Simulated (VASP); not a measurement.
# BN: ion-clamped dielectric tensor, by form of the calculation

BN, F-43m (no. 216), 2 atoms in the cell. PBE, ion-clamped dielectric tensor and Born charges; PAW potentials N, B (PBE set).

| Form of the calculation | Ion-clamped dielectric constant, mean | Refractive index at zero frequency, mean | Time (s) |
|---|---|---|---|
| usual: local fields of Hartree and exchange-correlation potentials | 4.61 | 2.15 | 76 |
| Hartree local fields alone (LRPA) | 4.35 | 2.09 | 57 |
| momentum operator form (LNABLA) | 4.38 | 2.09 | 59 |

## Input of the first row

INCAR:
```
ALGO = Normal
EDIFF = 1E-8
ENCUT = 520
GGA = PE
ISMEAR = 0
KPAR = 2
LASPH = True
LCHARG = False
LEPSILON = True
LREAL = False
LWAVE = False
NELM = 120
PREC = Accurate
SIGMA = 0.02
```

KPOINTS:
```
k-points
0
Gamma
  14 14 14
```

POSCAR:
```
BN
1.0
    0.0000000000      1.8123932635      1.8123932635
    1.8123932635      0.0000000000      1.8123932635
    1.8123932635      1.8123932635      0.0000000000
N B
1 1
Direct
    0.2500000000      0.2500000000      0.2500000000
    0.0000000000      0.0000000000      0.0000000000
```

Commands:
```
cat potpaw_PBE.64/N/POTCAR potpaw_PBE.64/B/POTCAR > POTCAR
mpirun -np 2 vasp_std > vasp.out
```

Changes of the last row against the first:
```
+ LNABLA = True
```

VASP 6.6.1 took 76 s on 2 cores (Intel Xeon Platinum 8488C (Sapphire Rapids)), a shared host.
